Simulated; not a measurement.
**WSe2: the cell at several levels of theory**

Aim: relax a WSe2 bilayer, stacking A'B with PBE-D3(BJ), r2SCAN+rVV10 and PBE-D4 and see how far the functionals disagree on the cell. This is a trial cell built on a prototype, not taken from a measured structure, and it needn't be the compound's ground state.

The runs shown are made with an electronic-structure code. PAW datasets, plane waves, zero pressure. (Calculated; spin-unpolarised; the phase may be known or hypothetical.)

### 1 Starting point

The sheet's in-plane cell has a = 3.809 Å, b = 3.809 Å (γ = 120.0°), and its outermost atoms lie 10.51 Å apart along the normal. Near W stand 6 Se at 2.88 Å; near Se stand 3 W at 2.88 Å.

Coordinates:

```
CELL_PARAMETERS angstrom
3.80886 0.00000 0.00000
-1.90443 3.29857 0.00000
0.00000 0.00000 28.00000
ATOMIC_POSITIONS crystal
W 0.33333 0.66667 0.37877
Se 0.66667 0.33333 0.44518
Se 0.66667 0.33333 0.31236
W 0.33333 0.66667 0.62123
Se 0.00000 0.00000 0.68764
Se 0.00000 0.00000 0.55482
```
Two periodic directions, a and b.

### 2 PBE-D3(BJ): cell and atoms

input.yaml reads:

```yaml
crystal:
  lattice:
    - [3.80886081, 0.0, 0.0]
    - [-1.904430405, 3.2985702209, 0.0]
    - [0.0, 0.0, 28.0]
  atoms:
    - { symbol: W, position: [0.3333333333, 0.6666666667, 0.3787698621] }
    - { symbol: Se, position: [0.6666666667, 0.3333333333, 0.4451785714] }
    - { symbol: Se, position: [0.6666666667, 0.3333333333, 0.3123611529] }
    - { symbol: W, position: [0.3333333333, 0.6666666667, 0.6212301379] }
    - { symbol: Se, position: [0.0, 0.0, 0.6876388471] }
    - { symbol: Se, position: [0.0, 0.0, 0.5548214286] }
  periodic: [true, true, false]
kpoints:
  mp_grid: { grid: [12, 12, 1] }
hamiltonian:
  xc: pbe
  dispersion: d3bj
scf:
  occupations: { method: fermi_dirac, width: 0.02 }
relax:
  f_tol: 0.005
  cell: {}
```

Log:

```text
Warning: crystal.periodic: the lattice vector that does not repeat stood 0.000° off the slab's normal, 28.000 Å along it as the deck builds it. The run solves the slab on a vector along the normal, 44.816 Å long, with every atom where it was (on the deck's vector they left 17.49 Å outside them, and the widest stretch free of ions among them is 3.07 Å). A fractional position that the run reports is one of the run's cell, which starts as this one, and not of the deck's: it goes into a deck with that cell's vectors. The slab on that cell runs as it stands in a deck that lists each atom with its symbol and moment, types crystal.periodic and leaves out crystal.checkpoint, crystal.saddle_side, crystal.structure_sha256, crystal.space_group, crystal.setting, crystal.reduce_to_primitive, crystal.supercell, crystal.defects and each atom's wyckoff. Where those keys changed the vectors of the plane, lay the indices of each lattice_plane and lattice_line anew on these rows. Along the normal they count this vector already. An outside_sphere can name other atoms there (type this run's as sites). In the order of the run's atom list the slab is: crystal.lattice: [[3.80886081, 0.0, 0.0], [-1.904430405, 3.2985702209, 0.0], [0.0, -0.0, 44.8155508752]]; position: [0.3333333333, 0.6666666667, 0.23664901873757613]; position: [0.6666666667, 0.3333333333, 0.2781400597732666]; position: [0.6666666667, 0.3333333333, 0.1951579777643639]; position: [0.3333333333, 0.6666666667, 0.38813410794925046]; position: [0.0, 0.0, 0.4296251489224627]; position: [0.0, 0.0, 0.3466430669135599];
crystal.periodic: the lattice vector that does not repeat stood 0.000° off the slab's normal, 28.000 Å along it as the deck builds it. The run solves the slab on a vector along the normal, 44.816 Å long, with every atom where it was (on the deck's vector they left 17.49 Å outside them, and the widest stretch free of ions among them is 3.07 Å). A fractional position that the run reports is one of the run's cell, which starts as this one, and not of the deck's: it goes into a deck with that cell's vectors. The slab on that cell runs as it stands in a deck that lists each atom with its symbol and moment, types crystal.periodic and leaves out crystal.checkpoint, crystal.saddle_side, crystal.structure_sha256, crystal.space_group, crystal.setting, crystal.reduce_to_primitive, crystal.supercell, crystal.defects and each atom's wyckoff. Where those keys changed the vectors of the plane, lay the indices of each lattice_plane and lattice_line anew on these rows. Along the normal they count this vector already. An outside_sphere can name other atoms there (type this run's as sites). In the order of the run's atom list the slab is: crystal.lattice: [[3.80886081, 0.0, 0.0], [-1.904430405, 3.2985702209, 0.0], [0.0, -0.0, 44.8155508752]]; position: [0.3333333333, 0.6666666667, 0.23664901873757613]; position: [0.6666666667, 0.3333333333, 0.2781400597732666]; position: [0.6666666667, 0.3333333333, 0.1951579777643639]; position: [0.3333333333, 0.6666666667, 0.38813410794925046]; position: [0.0, 0.0, 0.4296251489224627]; position: [0.0, 0.0, 0.3466430669135599];
Engine: dft, x86_64-unknown-linux-gnu
Pseudopotentials: kind: paw
Pseudopotential: W, paw, valence charge 14, recommended cutoff 420 eV (normal), W.paw
Pseudopotential: Se, paw, valence charge 16, recommended cutoff 420 eV (normal), Se.paw
Functional definition: PBE
  parameter kappa = 0.804
  parameter beta = 0.06672455060314922
  exchange = pbe_x(kappa = kappa, mu = beta*pi^2/3)
  correlation = pbe_c(beta = beta)
Crystal: 6 atoms, lattice volume = 563.053 Å³
Basis set: ecut = 420 eV, 10973 PW (Γ), exchange–correlation on 54×54×600 points (8 copies of the dense FFT grid, shifted against one another)
Bands: 56, of which v1, the nominal top of the filled ones, is band 46 counted from 1 (45 counted from 0)
Symmetry: 12 space group operations
Space group: P-3m1 (ITA 164), of the structure as read, at distance tolerance 8.3e-5 Å
k-points: 19 of 144
Non-local potential: W, projectors of the file, l = 0: 3, l = 1: 2, l = 2: 2, l = 3: 1
Non-local potential: Se, projectors of the file, l = 0: 2, l = 1: 2, l = 2: 3, l = 3: 1
PAW form: soft (Blöchl's): semilocal exchange-correlation on the pseudo side does not see the compensation charge
PAW one-centre angular grid: W, 590 points (default); XC on 64 Gauss nodes
PAW one-centre angular grid: Se, 590 points (default); XC on 64 Gauss nodes
Initial density: superposition of atomic densities (neutral atoms: chi_scale 0, normalization atom), corrected by the library's trained network
Initial wavefunctions: pseudopotential atomic-orbital guess
Functional: x = pbe(κ = 0.804, μ = 0.2195149727645171), c = pbe(β = 0.06672455060314922)
SCF iter   1: F=—  HF=-42646.029443 eV  |F-HF|=—  |Δ(HF+E_count)|=         —  Δρ=3.19e-3  dr2=1.58e-1  ethr=1.77e-3  ⟨swp⟩=13.5  Hψ=5210  notcnv=0
preconditioner: auto → Resta (q_TF=auto, 2.017 Å⁻¹)  ε∞=3.1  [insulator: Δε(μ)=0.658 eV  Ē_g=6.556 eV  σ=0.020 eV  W_gap=1.00  n_scr=82 (ndim 8)  ℏωp=9.4 eV  f_vac=0.691  D(μ)=0.00/eV (n_scr^D=0)  ε∞_Penn≈3.1  vacuum switching on, ρ_ref=3.1e-3 e/Å³]
SCF iter   2: F=—  HF=-42646.045435 eV  |F-HF|=—  |Δ(HF+E_count)|=   1.60e-2  Δρ=4.00e-3  dr2=2.68e-1  ethr=1.72e-4  ⟨swp⟩=3.6  Hψ=2073  notcnv=0  defer=38
SCF iter   3: F=—  HF=-42646.017513 eV  |F-HF|=—  |Δ(HF+E_count)|=   2.79e-2  Δρ=9.24e-4  dr2=3.19e-3  ethr=1.72e-4  ⟨swp⟩=2.2  Hψ=1500  notcnv=0  defer=38
SCF iter   4: F=—  HF=-42646.021113 eV  |F-HF|=—  |Δ(HF+E_count)|=   3.60e-3  Δρ=3.90e-4  dr2=2.16e-3  ethr=3.47e-6  ⟨swp⟩=3.2  Hψ=2438  notcnv=0  defer=38
SCF iter   5: F=—  HF=-42646.020997 eV  |F-HF|=—  |Δ(HF+E_count)|=   1.16e-4  Δρ=2.02e-4  dr2=5.24e-4  ethr=2.34e-6  ⟨swp⟩=2.2  Hψ=1256  notcnv=0  defer=38
SCF iter   6: F=—  HF=-42646.020515 eV  |F-HF|=—  |Δ(HF+E_count)|=   4.83e-4  Δρ=8.04e-5  dr2=2.43e-4  ethr=5.70e-7  ⟨swp⟩=3.7  Hψ=2050  notcnv=0  defer=38
SCF iter   7: F=—  HF=-42646.020619 eV  |F-HF|=—  |Δ(HF+E_count)|=   1.05e-4  Δρ=6.05e-5  dr2=4.44e-5  ethr=2.64e-7  ⟨swp⟩=2.3  Hψ=1266  notcnv=0  defer=38
SCF iter   8: F=—  HF=-42646.020571 eV  |F-HF|=—  |Δ(HF+E_count)|=   4.86e-5  Δρ=2.45e-5  dr2=6.93e-6  ethr=4.83e-8  ⟨swp⟩=2.6  Hψ=1441  notcnv=0  defer=38
SCF iter   9: F=—  HF=-42646.020570 eV  |F-HF|=—  |Δ(HF+E_count)|=   8.82e-7  Δρ=6.37e-6  dr2=4.49e-7  ethr=7.53e-9  ⟨swp⟩=3.1  Hψ=1592  notcnv=0  defer=38
SCF iter  10: F=-42646.020570 eV  HF=-42646.020570 eV  |F-HF|=2.87e-8  |Δ(HF+E_count)|=   3.94e-8  Δρ=4.24e-7  dr2=2.59e-9  ethr=1.09e-10  ⟨swp⟩=6.8  Hψ=4172  notcnv=0
SCF 1 converged in 10 iterations: F = -42646.020570 eV  dr2 = 2.59e-9
relax step   1: F+E_penalty+E_count = -42646.02056992 eV  Δ(F+E_penalty+E_count) = +0.000e0 eV  max|allowed force component| = 3.304e0 eV/Å  Δτ_max = 0.0000 Å  P = -31.547 N/m  Ω = 563.053 Å³  fix = [c, alpha, beta]  reactions: c +0.000 N/m  (10 SCF iters, dr2 threshold 1.00e-7 eV, accepted)
[... from here on, the SCF cycles and remarks between the steps are left out ...]
relax step   2: F+E_penalty+E_count = -42649.02564966 eV  Δ(F+E_penalty+E_count) = -3.005e0 eV  max|allowed force component| = 1.573e0 eV/Å  Δτ_max = 0.1965 Å  P = -27.906 N/m  Ω = 537.495 Å³  energy of the carried Pulay correction = +6.364e-4 eV  fix = [c, alpha, beta]  reactions: c +0.000 N/m  (9 SCF iters, dr2 threshold 6.00e-7 eV, accepted)
relax step   3: F+E_penalty+E_count = -42650.66834362 eV  Δ(F+E_penalty+E_count) = -1.643e0 eV  max|allowed force component| = 6.843e-1 eV/Å  Δτ_max = 0.1110 Å  P = -15.224 N/m  Ω = 485.178 Å³  energy of the carried Pulay correction = +2.036e-3 eV  fix = [c, alpha, beta]  reactions: c -0.000 N/m  (9 SCF iters, dr2 threshold 6.00e-7 eV, accepted)
relax step   4: F+E_penalty+E_count = -42651.53925412 eV  Δ(F+E_penalty+E_count) = -8.709e-1 eV  max|allowed force component| = 1.092e-1 eV/Å  Δτ_max = 0.1114 Å  P = -5.384 N/m  Ω = 435.803 Å³  energy of the carried Pulay correction = +3.493e-3 eV  fix = [c, alpha, beta]  reactions: c -0.000 N/m  (8 SCF iters, dr2 threshold 6.00e-7 eV, accepted)
relax step   5: F+E_penalty+E_count = -42651.61408339 eV  Δ(F+E_penalty+E_count) = -7.483e-2 eV  max|allowed force component| = 7.129e-2 eV/Å  Δτ_max = 0.1940 Å  P = +1.845 N/m  Ω = 415.056 Å³  energy of the carried Pulay correction = +4.149e-3 eV  fix = [c, alpha, beta]  reactions: c +0.000 N/m  (8 SCF iters, dr2 threshold 6.00e-7 eV, accepted)
relax step   6: F+E_penalty+E_count = -42651.61991640 eV  Δ(F+E_penalty+E_count) = -5.833e-3 eV  max|allowed force component| = 5.685e-2 eV/Å  Δτ_max = 0.1098 Å  P = +0.131 N/m  Ω = 418.529 Å³  energy of the carried Pulay correction = +4.037e-3 eV  fix = [c, alpha, beta]  reactions: c +0.000 N/m  (8 SCF iters, dr2 threshold 6.00e-7 eV, accepted)
relax step   7: F+E_penalty+E_count = -42651.62211061 eV  Δ(F+E_penalty+E_count) = -2.194e-3 eV  max|allowed force component| = 7.711e-3 eV/Å  Δτ_max = 0.0374 Å  P = +0.036 N/m  Ω = 418.797 Å³  energy of the carried Pulay correction = +4.028e-3 eV  fix = [c, alpha, beta]  reactions: c +0.000 N/m  (8 SCF iters, dr2 threshold 2.02e-7 eV, accepted)
relax step   8: F+E_penalty+E_count = -42651.62223820 eV  Δ(F+E_penalty+E_count) = -1.276e-4 eV  max|allowed force component| = 2.994e-2 eV/Å  Δτ_max = 0.0241 Å  P = +0.171 N/m  Ω = 418.982 Å³  energy of the carried Pulay correction = +4.022e-3 eV  fix = [c, alpha, beta]  reactions: c +0.000 N/m  (9 SCF iters, dr2 threshold 3.72e-9 eV, accepted)
relax step   9: F+E_penalty+E_count = -42651.62235217 eV  Δ(F+E_penalty+E_count) = -1.140e-4 eV  max|allowed force component| = 5.594e-4 eV/Å  Δτ_max = 0.0062 Å  P = -0.020 N/m  Ω = 419.140 Å³  energy of the carried Pulay correction = +4.017e-3 eV  fix = [c, alpha, beta]  reactions: c -0.000 N/m  (6 SCF iters, dr2 threshold 5.60e-8 eV, accepted)
relax step  10: F+E_penalty+E_count = -42651.61879481 eV  Δ(F+E_penalty+E_count) = +3.557e-3 eV  max|allowed force component| = 1.307e-3 eV/Å  Δτ_max = 0.0000 Å  P = -0.026 N/m  Ω = 419.140 Å³  fix = [c, alpha, beta]  reactions: c -0.000 N/m  stress off target by 2.62e-2 N/m on what of the cell is left free  SCF on the basis re-selected at this cell (its energy is not comparable with the rows above)  (9 SCF iters)
basis re-selected at this cell: Δ(F+E_penalty+E_count) = +3.557e-3 eV, ΔP = -0.006 N/m vs the last step (what re-selecting the basis moved, of the pressure what is left beyond the Pulay correction that the steps carried, after the strain that the cell walked since its last selection, with what the two solves' SCF thresholds leave and, on support functions, any second-order correction that the steps lacked; it is no measure of the basis error at this ecutwfc). The dense FFT grid was sized anew with the basis: this SCF ran on 24×24×300 points, the steps before it on 27×27×300, so part of this shift can come from that change (see relax.cell in the input reference). This SCF's stress stands 2.62e-2 N/m from its target on what of the cell is left free (relax.cell.stress_2d_tol is 5.00e-2 N/m) and its largest allowed force component is 1.31e-3 eV/Å (relax.f_tol is 5.00e-3 eV/Å): within both
SCF converged after 9 iterations
Free energy (F): -42651.618795 eV
Harris-Foulkes:  -42651.618795 eV  (|F-HF|=1.24e-10)
Internal energy: -42651.618795 eV  (E = F + TS)
E sigma→0 (E₀):  -42651.618795 eV
Fermi energy:    -4.278960 eV
--- Per-component energies (eV) ---
  E_band       = -3312.553193
  E_kinetic    = 1378.773831
  E_local      = -592112.097338  (includes V_loc(G=0)·N_el)
  E_nonlocal   = -2379.828148
  E_hartree    = 295024.829896
  E_xc         = -952.838184
  E_vxc        = -873.233223  (∫ρ·V_xc dr)
  E_paw        = -24771.061247  (= ΣΔE_a)
  E_vpaw       = 624.174302  (= ΣTr[D̂ρ^β])
  E_aug_tail   = -0.002498  (compensation charges beyond the density's cutoff)
  E_ewald      = 281162.999474
  E_disp       = -2.394581  (pairwise vdW)
  E_smearing   = -0.000000  (= −TS)
  E_closure    = -0.000000  (closes the sum)
  Σ components = -42651.618795   (vs F -42651.618795, Δ=0.00e0)
--- Forces (eV/Å), atoms counted from 1 ---
  atom   1  W     -0.00000000     0.00000000     0.00047169
  atom   2  Se     0.00000000    -0.00000000     0.00120996
  atom   3  Se    -0.00000000    -0.00000000    -0.00130681
  atom   4  W      0.00000000    -0.00000000    -0.00047169
  atom   5  Se    -0.00000000     0.00000000     0.00130681
  atom   6  Se    -0.00000000     0.00000000    -0.00120996
  max |Σ_I F_I| component: 6.94e-18 eV/Å
--- 2D stress c σ (N/m, compression-positive) ---
       -0.026195       0.000000      -0.000000
        0.000000      -0.026195       0.000000
       -0.000000       0.000000      -0.000000
  P = ½ c Tr σ = -0.0262 N/m
--- Band table (eV; the first three rows and the last of 19) ---
  k-point 0: bands = ["-79.0232", "-79.0232", "-52.6128", "-52.6128", "-52.6127", "-52.6127", "-52.5993", "-52.5993", "-52.5993", "-52.5993", "-52.5841", "-52.5841", "-52.5839", "-52.5839", "-52.5721", "-52.5718", "-52.5666", "-52.5666", "-52.5666", "-52.5666", "-52.5531", "-52.5531", "-43.3130", "-43.3130", "-43.1739", "-43.1739", "-43.1739", "-43.1739", "-19.9697", "-19.8344", "-18.7576", "-18.5501", "-11.6379", "-11.0731", "-7.8979", "-7.3853", "-7.3853", "-7.3731", "-7.3731", "-6.7471", "-6.2536", "-6.2536", "-6.2441", "-6.2441", "-5.6640", "-4.9572", "-2.1533", "-2.1533", "-2.0473", "-2.0473", "-1.9534 (-1.9534°)", "-1.9534 (-1.9534°)", "-1.8923 (-1.8923°)", "-1.8923 (-1.8923°)", "-0.6833", "-0.5717"]
[... 3 lines left out ...]
  ° read free of the cell's end (the report's vacuum.weakly_bound_levels)
--- Relaxed structure (9 steps of the walk, 9 accepted, 1 SCFs on fresh bases) ---
  F+E_penalty+E_count = -42651.61879481 eV   max|allowed force component| = 1.307e-3 eV/Å   (the final SCF, on the basis selected at the relaxed cell)
  cell:  # Å, volume = 419.1399 Å³
    - [3.2862440242492412, 0.0, -1.6384606771840519e-128]
    - [-1.6431220121246206, 2.8459708080346475, 3.766074620481267e-128]
    - [-1.9278341083771535e-127, 4.003687688646086e-127, 44.8155508752]
  atoms:
    - { symbol: W, position: [0.33333333333333337, 0.6666666666666667, 0.2399649718652952] }
    - { symbol: Se, position: [0.6666666666666665, 0.33333333333333337, 0.27746896173604696] }
    - { symbol: Se, position: [0.6666666666666665, 0.33333333333333337, 0.2023804141435901] }
    - { symbol: W, position: [0.33333333333333337, 0.6666666666666667, 0.3848181548215313] }
    - { symbol: Se, position: [2.369416589030945e-34, 1.508325938143428e-34, 0.4224027125432366] }
    - { symbol: Se, position: [2.703830304152734e-34, -1.3623589118714836e-34, 0.34731416495077955] }
```

Run time: 17 s. Hardware: 1 × NVIDIA H100 80GB HBM3 with 2 threads of AMD EPYC 7R13 (Zen 3), shared host; peak host memory 1.3 GiB.

Step by step:

```csv
step,energy change (meV/atom),largest force (eV/Å),area (Å²/atom)
1,0.0,3.3042,2.094
2,-500.8,1.5725,1.999
3,-774.6,0.6843,1.804
4,-919.8,0.1092,1.621
5,-932.3,0.0713,1.544
6,-933.2,0.0569,1.556
7,-933.6,0.0077,1.557
8,-933.6,0.0299,1.558
9,-933.6,0.0006,1.559
10,-933.0,0.0013,1.559
```

The table lists every geometry solved, with passes on a fresh basis, whose energies don't compare exactly with the rows above.

|  | before | after | change |
| --- | --- | --- | --- |
| a (Å) | 3.809 | 3.286 | -13.72 % |
| area (Å²/atom) | 2.094 | 1.559 | -25.56 % |
| shortest distance (Å) | 2.880 | 2.535 | -11.98 % |
| thickness (Å) | 10.508 | 9.860 | -0.647 Å |

[end of part 1 of 2]
